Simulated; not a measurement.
## Equation of state of lutetium, simple cubic

These are results of DFT, BLYP, plane waves (420 eV) with PAW, scalar-relativistic, not measurements. The PAW files were generated under PBE, with cores re-solved for the functional.

The cell is scaled uniformly from the relaxed one, with fractional coordinates and shape fixed. Energies are extrapolated to zero smearing, pressures are those at the given smearing. Magnetic state: spin not included.

```
V (Å³/atom)  E − E₀ (meV/atom)  P (GPa)
     30.175               47.7     4.21
     31.547               19.3     2.56
     32.918                4.0     1.16
     34.290                0.0    -0.02
     35.661                5.4    -1.01
     37.033               18.7    -1.82
     38.405               38.2    -2.49
```

Fit a third-order Birch-Murnaghan equation.

V₀ = 34.15 Å³/atom, B₀ = 28 GPa, B₀′ = 3.5.

Timing: 7 timed runs behind this (BLYP equation of state) took 0.75 to 1.2 s of wall time each (median 0.97 s), on 2 threads (processor not recorded). The program was a development build.
